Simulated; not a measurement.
Low-index surfaces of HfSi, space group Pnma (No. 62). Relaxed bulk:

```cif
data_structure
_symmetry_space_group_name_H-M 'P 1'
_symmetry_Int_Tables_number 1
_cell_length_a 6.8223
_cell_length_b 3.7536
_cell_length_c 5.2009
_cell_angle_alpha 90.000
_cell_angle_beta 90.000
_cell_angle_gamma 90.000
_cell_volume 133.18
loop_
_atom_site_label
_atom_site_type_symbol
_atom_site_fract_x
_atom_site_fract_y
_atom_site_fract_z
_atom_site_occupancy
Hf1 Hf 0.82472 0.25000 0.12595 1
Hf2 Hf 0.32472 0.25000 0.37405 1
Hf3 Hf 0.17528 0.75000 0.87405 1
Hf4 Hf 0.67528 0.75000 0.62595 1
Si1 Si 0.95683 0.25000 0.63973 1
Si2 Si 0.45683 0.25000 0.86027 1
Si3 Si 0.04317 0.75000 0.36027 1
Si4 Si 0.54317 0.75000 0.13973 1
```

Miller indices refer to the conventional cell, a = 6.822 Å, b = 3.754 Å, c = 5.201 Å, α = 90.00°, β = 90.00°, γ = 90.00°.

Level of theory: DFT PBE+D3(BJ), scalar-relativistic, plane waves, PAW. Cutoff 420 eV, Γ-centred meshes, Gaussian smearing of 0.10 eV, no spin polarisation.

All atoms of each slab relax at the bulk's in-plane cell, with a dipole correction; γ is the mean of a slab's two faces. Bonds are neighbours within 10 % of the shortest distances in the bulk.

**Question.** How do these faces compare: (100), ending in Si; (101), ending in Si?

**Answer.** 
```
               face  planes  thickness (Å)  area (Å²)  cut bonds per Å²  γ as cut (J/m²)  γ relaxed (J/m²)  work function, top (eV)
(100), ending in Si      20           17.6      19.52             0.512             3.89              3.73                     4.63
(101), ending in Si      18           11.6      32.20             0.435             2.89              2.81                     4.62
```

Faces whose slabs rebuild by over 0.8 Å, distort in their middle or lose their symmetry through the k mesh, and polar cuts of insulators, are left out. Of the terminations computed for a plane the cheapest is shown.

The slabs are thin, so differences under about 0.05 J/m² or 0.1 eV aren't settled, and faces are 1×1 cells, without the reconstructions that some real ones have. Spin-orbit coupling is left out, which matters for the bands of heavy elements. The FeB structure is a prototype's; whether HfSi takes it wasn't checked.

The order follows the density of bonds that each cut crosses: the fewer, the cheaper the face.

Wall-clock times, where recorded: PBE+D3(BJ) single point (4 runs, 8 to 24 atoms), 9.4 s to 3 min each; PBE+D3(BJ) cell relaxation (2 runs, 8 atoms), 1.8 to 2 min each; PBE+D3(BJ) relaxation (2 runs, 20 to 24 atoms), 14 to 16 min each. They ran on 4 threads of Arm Neoverse V1. Launch command: `dft run input.yaml --threads 4 --pin off --max-ram 9216MiB --backend cpu --events-out ev --progress --plain --runs-dir out`. This isn't a like-for-like benchmark. The hosts were shared with other jobs. The program was a development build.
